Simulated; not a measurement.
The guess for TaNb₂O₅ was proposed by analogy with related compounds (C2/m, No. 12). Its size is a guess.

```yaml
crystal:
  lattice:
    - [4.64500, -2.07700, 0.00000]
    - [4.64500, 2.07700, 0.00000]
    - [-4.64431, 0.00000, 4.64569]
  atoms:
    - { symbol: Ta, position: [0.00000, 0.00000, 0.00000] }
    - { symbol: Nb, position: [0.80000, 0.80000, 0.20000] }
    - { symbol: Nb, position: [0.20000, 0.20000, 0.80000] }
    - { symbol: O, position: [0.50000, 0.50000, 0.00000] }
    - { symbol: O, position: [0.30000, 0.30000, 0.20000] }
    - { symbol: O, position: [0.70000, 0.70000, 0.80000] }
    - { symbol: O, position: [0.10000, 0.10000, 0.40000] }
    - { symbol: O, position: [0.90000, 0.90000, 0.60000] }
```

Theory: DFT PBE, scalar-relativistic, plane waves, PAW. Cutoff 420 eV, Gaussian smearing, Γ-centred meshes. Cell and atoms relax first on a coarse mesh, the cell is then made exact in the group found at 0.06 to 0.08 Å, and last on a converged mesh; the steps can't lower the symmetry of their start. No spin polarisation.

A guess keeps its type if space group and coordination stay and the shape of the cell changes little (axis ratios within about 15 %, angles within 6°); the volume may change.

Task: Does it keep its structure type, or change into something else?

Result: It keeps its type. The symmetry stays C2/m (No. 12). The volume per atom grows by 4.7 %, from 11.2 to 11.7 Å³. The shortest distance goes from 2.08 Å (Nb–O and Ta–O) to 1.97 Å (Ta–O). Counting neighbours within 15 % of an atom's shortest distance, the start has Nb 6, O 3/4, Ta 6 and the end Nb 6, O 3/4, Ta 6.

Energies over the elements count from the elements' standard structures at the same level (O₂ as a molecule), with no fitted energy shifts.

Task: At what energy does it end?

Result: −2.32 eV/atom.

The last run used a 10×10×6 mesh (in the run's order of axes) for its 8-atom cell and Gaussian smearing of 0.10 eV. These runs have no spin–orbit coupling, which can matter for Ta. An odd number of electrons in the primitive cell allows no gap without spin; a larger cell or a magnetic state could open one. A later test with randomly moved atoms led to a structure 14 meV/atom lower, so this end is a saddle point or a shallow minimum. Another cell of the same search, in Cm, lies 14 meV/atom lower, so this cell isn't the stable form at this level.

In counts of neighbours, a slash parts the counts of unlike sites.

Wall time of the runs with 8 atoms in the input, where recorded: PBE single point (2 runs), 37 to 40 s each; PBE cell relaxation (4 runs), 24 s to 5.7 min each. They ran on one thread of Intel Xeon at 2.7 GHz. Launch command: `dft run input.yaml --threads 1 --pin off --max-ram 2560MiB --backend cpu --events-out ev --progress --plain --runs-dir out`. The times give a sense of scale, and aren't a controlled comparison. The hosts were shared, so the times are rough. The program was a development build.
